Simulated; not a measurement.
Wanted: the native input for a run.

```yaml
Task: single point
Functional: PBE
Potentials_or_basis: all-electron LAPW, scalar-relativistic
Cutoff: 218 eV (chosen from the basis error)
Basis_error_allowed: 0.001 eV/atom
k_mesh: 6 × 6 × 5
Occupations: gaussian, width 0.05 eV
Spin: collinear spin, ferromagnetic start
Starting_moments: "[0.6, 0.0] μB"
Hubbard_terms: Cu d U = 3 eV
```

The system is CuTe.

```
Cu Te
1.0
     3.86166    0.00000    0.00000
    -1.93083    3.34430    0.00000
     0.00000    0.00000    3.76879
Cu Te
1 1
Direct
  0.00000 0.00000 0.00000
  0.66667 0.33333 0.50000
```

The cell comes from a database or a generator and needn't be the stable form of this composition.

These files were run (other wordings do the same):

input.yaml

```yaml
crystal:
  lattice:
    - [3.86166329, 0.0, 0.0]
    - [-1.93083165, 3.34429851, 0.0]
    - [0.0, 0.0, 3.76879205]
  atoms:
    - { symbol: Cu, position: [0.0, 0.0, 0.0], spin: 0.6 }
    - { symbol: Te, position: [0.6666666667, 0.3333333333, 0.5] }
kpoints:
  mp_grid: { grid: [6, 6, 5] }
scf:
  occupations: { method: gaussian, width: 0.05 }
hamiltonian:
  xc: pbe
  pseudopotentials: { kind: all_electron, lapw: { basis_error: 0.001 } }
  hubbard:
    sites: [{ species: Cu, l: d, u_eff: 3 }]
    double_counting: fll
    projectors: ortho-atomic
magnetization:
  spin_polarized: true
output:
  forces: true
  stress: true
  eigenvalues: true
  hubbard: {}
```

Potentials or basis: all-electron LAPW, scalar-relativistic.

Run with:

```bash
$ dft run input.yaml --threads 1 --pin off --max-ram 3072MiB --backend cpu --events-out ev --progress --plain --runs-dir out
```

Results of the run:

```
Pressure               : -5.4 GPa
Band gap on the k mesh : none (metal or under the smearing width)
Net moment             : 0.00 μB per cell
Absolute moment        : 0.00 μB per cell
```

Caveat: the k mesh is thin for a metal, which can move the energy by tens of meV per atom; U is the effective U less J, on atomic orbitals that reach past the spheres; the U is typed as a test and isn't derived for this compound; the starting moments weren't kept.

Run time: 63 s on 1 thread of Arm Neoverse N1, with other jobs on the host, peak memory 0.36 GiB.
